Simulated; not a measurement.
The cell is Al3SbN2 as one 6-atom ordering (P3m1) on the zincblende lattice (no longer in that coordination); cell and atoms were relaxed with r2SCAN. The symmetry is P3m1 (No. 156, trigonal); a = 3.091 Å, c = 11.485 Å in the conventional setting, 15.84 Å³ an atom. N has 4 Al at 1.88–1.92 Å; N has 4 Al at 1.89–1.91 Å; Sb has 1 Al at 2.74 Å and 6 Sb at 3.09 Å; Al has 4 N at 1.88–1.91 Å; Al has 3 N at 1.89 Å and 1 Sb at 2.74 Å; Al has 1 N at 1.92 Å.

The questions ask for values computed with a plane-wave code on this geometry. All values are calculated for a non-magnetic cell, which may be hypothetical.

**Question.** Is there a gap with PBE, and of what kind?

**Answer.** PBE gives no gap: the lowest nominally empty band dips 3.07 eV below the top of the last filled one (its bottom at H–A (0.25 of the way from H), the top at K–Γ (0.70 of the way from K)), so the cell is a metal or semimetal at this level.

**Question.** Estimate the gap with PBE+SOC on 12×12×2.

**Answer.** PBE+SOC gives no gap: the lowest nominally empty band dips 3.03 eV below the top of the last filled one (its bottom at H–A (0.25 of the way from H), the top at K–Γ (0.70 of the way from K)), so the cell is a metal or semimetal at this level.

**Question.** What does r2SCAN give for the gap (12×12×2 mesh)?

**Answer.** With r2SCAN the bands overlap by 3.39 eV (counted from 1, band 17 peaks at K–Γ (0.70 of the way from K) and band 18 bottoms out at H–A (0.25 of the way from H)): no gap.

**Question.** What do these levels agree on?

**Answer.** No level opens a gap, but no hybrid is among them, and semilocal functionals can close a real gap.

Only the levels marked +SOC include spin-orbit coupling.

Where an edge lies off the special points, it is a point of the mesh or the k point where a search put PBE's edge or least direct gap, reused for the other functionals, whose own edges may lie a little apart.

Run times: 5 timed runs behind this (inputs of 6 atoms) took 4.3 to 81 s of wall time each (median 17 s), on 4 threads of Arm Neoverse V2. Among them: PBE band structure, 4.3 s; r2SCAN single point, 6.7 s; r2SCAN relaxation, 32 s; PBE relaxation, 81 s. Launch command: `dft run input.yaml --threads 4 --pin off --max-ram 6451MiB --backend cpu --events-out ev --progress --plain --runs-dir out`. This isn't a like-for-like benchmark. The hosts were shared, so the times are rough. The program was a development build.
